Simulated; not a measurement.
Input and steps of a relaxation of cell and atoms on an ordered 8-atom cell of In2AsN on the zincblende lattice (P-4m2) (r2SCAN). It starts from the PBE minimum.

```yaml
crystal:
  lattice:
    - [4.0084113579, 0.0, 0.0]
    - [0.0, 4.0084113579, 0.0]
    - [0.0, 0.0, 10.9120545189]
  atoms:
    - { symbol: "N", position: [0.5, 0.0, 0.0928554007] }
    - { symbol: In, position: [0.5, 0.5, 0.0] }
    - { symbol: "N", position: [0.0, 0.5, 0.9071445993] }
    - { symbol: In, position: [0.0, 0.0, 0.8066659583] }
    - { symbol: As, position: [0.5, 0.0, 0.6526985653] }
    - { symbol: In, position: [0.5, 0.5, 0.5] }
    - { symbol: As, position: [0.0, 0.5, 0.3473014347] }
    - { symbol: In, position: [0.0, 0.0, 0.1933340417] }
kpoints:
  mp_grid: { grid: [6, 6, 2] }
hamiltonian:
  xc: r2scan
scf:
  occupations: { method: fermi_dirac, width: 0.02 }
relax:
  f_tol: 0.005
  cell: {}
```

The trajectory has 5 recorded frames, each with fractional positions and then forces in eV/Å along x, y and z. Some frames, the last among them, repeat a geometry solved again on a basis re-selected at its cell; pressure is positive in compression.

Step 1: energy 0.0 meV/atom from step 1, largest force component 0.025 eV/Å, pressure -2.79 GPa; a = 4.008 Å, b = 4.008 Å, c = 10.912 Å, α = 90.00°, β = 90.00°, γ = 90.00°
```
N  0.5000 0.0000 0.0929     0.000   0.000  -0.025
In 0.5000 0.5000 0.0000     0.000   0.000   0.000
N  0.0000 0.5000 0.9071     0.000   0.000   0.025
In 0.0000 0.0000 0.8067     0.000   0.000   0.000
As 0.5000 0.0000 0.6527     0.000   0.000   0.017
In 0.5000 0.5000 0.5000     0.000   0.000   0.000
As 0.0000 0.5000 0.3473     0.000   0.000  -0.017
In 0.0000 0.0000 0.1933     0.000   0.000   0.000
```

**Question.** Estimate where the relaxation ends.

**Answer.**
Step 2: energy -5.4 meV/atom from step 1, largest force component 0.115 eV/Å, pressure +1.47 GPa; a = 3.954 Å, b = 3.954 Å, c = 10.658 Å, α = 90.00°, β = 90.00°, γ = 90.00°
```
N  0.5000 0.0000 0.0928     0.000   0.000  -0.022
In 0.5000 0.5000 0.0000     0.000   0.000   0.000
N  0.0000 0.5000 0.9072     0.000   0.000   0.022
In 0.0000 0.0000 0.8067     0.000   0.000   0.115
As 0.5000 0.0000 0.6531     0.000   0.000  -0.035
In 0.5000 0.5000 0.5000     0.000   0.000   0.000
As 0.0000 0.5000 0.3469     0.000   0.000   0.035
In 0.0000 0.0000 0.1933     0.000   0.000  -0.115
```

Step 3: energy -7.0 meV/atom from step 1, largest force component 0.025 eV/Å, pressure -0.08 GPa; a = 3.975 Å, b = 3.975 Å, c = 10.720 Å, α = 90.00°, β = 90.00°, γ = 90.00°
```
N  0.5000 0.0000 0.0919     0.000   0.000  -0.021
In 0.5000 0.5000 0.0000     0.000   0.000   0.000
N  0.0000 0.5000 0.9081     0.000   0.000   0.021
In 0.0000 0.0000 0.8082     0.000   0.000  -0.025
As 0.5000 0.0000 0.6535     0.000   0.000  -0.002
In 0.5000 0.5000 0.5000     0.000   0.000   0.000
As 0.0000 0.5000 0.3465     0.000   0.000   0.002
In 0.0000 0.0000 0.1918     0.000   0.000   0.025
```

Step 4: energy -7.1 meV/atom from step 1, largest force component 0.004 eV/Å, pressure -0.01 GPa; a = 3.977 Å, b = 3.977 Å, c = 10.705 Å, α = 90.00°, β = 90.00°, γ = 90.00°
```
N  0.5000 0.0000 0.0917     0.000   0.000  -0.004
In 0.5000 0.5000 0.0000     0.000   0.000   0.000
N  0.0000 0.5000 0.9083     0.000   0.000   0.004
In 0.0000 0.0000 0.8081     0.000   0.000   0.002
As 0.5000 0.0000 0.6535     0.000   0.000   0.002
In 0.5000 0.5000 0.5000     0.000   0.000   0.000
As 0.0000 0.5000 0.3465     0.000   0.000  -0.002
In 0.0000 0.0000 0.1919     0.000   0.000  -0.002
```

Step 5: energy -7.0 meV/atom from step 1, largest force component 0.004 eV/Å, pressure -0.02 GPa; a = 3.977 Å, b = 3.977 Å, c = 10.705 Å, α = 90.00°, β = 90.00°, γ = 90.00°
```
N  0.5000 0.0000 0.0917     0.000   0.000  -0.004
In 0.5000 0.5000 0.0000     0.000   0.000   0.000
N  0.0000 0.5000 0.9083     0.000   0.000   0.004
In 0.0000 0.0000 0.8081     0.000   0.000   0.002
As 0.5000 0.0000 0.6535     0.000   0.000   0.002
In 0.5000 0.5000 0.5000     0.000   0.000   0.000
As 0.0000 0.5000 0.3465     0.000   0.000  -0.002
In 0.0000 0.0000 0.1919     0.000   0.000  -0.002
```

In 4 steps the volume changed by -3.5 %; between the first SCF and the last, each on a basis chosen for its cell, the energy fell by 7.0 meV an atom. At the end: it is tetragonal, P-4m2 (No. 115); conventional cell a = 3.977 Å, c = 10.705 Å, 21.16 Å³ an atom. N is surrounded by 4 In at 2.22–2.26 Å; In is surrounded by 4 N at 2.22 Å; In is surrounded by 2 N at 2.26 Å and 2 As at 2.59 Å; As is surrounded by 4 In at 2.58–2.59 Å; In is surrounded by 4 As at 2.58 Å.

Run as `dft run input.yaml --threads 4 --pin off --max-ram 6451MiB --backend cpu --events-out ev --progress --plain --runs-dir out`.

**Question.** What wall time did it need on 4 threads of Arm Neoverse V2 (shared host), and what peak of host memory did it reach?

**Answer.** About 35 s, with a peak of 0.86 GiB.

The structure was generated, not taken from experiment, and needn't be the ground state; spin polarisation is off.
